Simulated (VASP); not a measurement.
# Ag: self-consistent run

Ag, I4/mmm (no. 139), 1 atom in the cell. PBE; PAW potentials Ag (PBE set).

What the run is for: stress.

## Input

INCAR:
```
GGA = PE
ISMEAR = -1
SIGMA = 0.02
LWAVE = F
LCHARG = F
ISIF = 2
PREC = Accurate
LASPH = T
LREAL = F
ALGO = Normal
EDIFF = 1E-8
NELM = 120
GGA_COMPAT = F
ENCUT = 650
NBANDS = 24
```

KPOINTS:
```
Automatic mesh
0
Gamma
  22 22 22
  0 0 0
```

POSCAR:
```
Ag
1.0
    0.0000000000      2.0427500000      2.0733912500
    2.0427500000      0.0000000000      2.0733912500
    2.0427500000      2.0427500000      0.0000000000
Ag
1
Direct
    0.0000000000      0.0000000000      0.0000000000
```

Commands:
```
cat potpaw_PBE.64/Ag/POTCAR > POTCAR
mpirun -np 1 vasp_std > vasp.out
```

## Result

- Pressure (GPa): 2.94
- Gap on the mesh (eV): 0.000
- Fermi level (eV): 8.266

VASP 6.6.1 took 106 s on 1 core (Intel Xeon 6975P-C (Granite Rapids)), a shared host.
